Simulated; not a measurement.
Al₃GaN₄, ordered on the wurtzite lattice with 8 atoms a cell, 8 atoms and 42 valence electrons in a cell of about 85 Å³, was run 7 times in a PAW code, each time on 4 threads of AMD EPYC 7R43 64-Core Processor (Zen 3), on a shared host.

```csv
run,k mesh,irreducible k,cutoff (eV),plane waves,bands,SCF iterations,wall time,peak host memory (GiB)
"relaxation, PBE",8×8×6,114,420,1689,29,62,82 s,0.61
"relaxation, r2SCAN",8×8×6,114,500,2171,29,27,74 s,0.91
"bands, PBE",8×8×6,114,420,1673,27,7,16 s,0.58
"single point, r2SCAN",8×8×6,114,500,2171,27,8,23 s,0.85
"single point, HSE06",6×6×4,47,420,1673,27,15,4.7 min,3.4
"single point, PBE+SOC",8×8×6,114,420,1673,54,10,63 s,1.4
"single point, PBE0",6×6×4,47,420,1673,27,13,3.1 min,3.4
```

The slowest run (single point, HSE06) took about 18 times as long as the quickest (bands, PBE).

Only the levels marked +SOC include spin-orbit coupling.
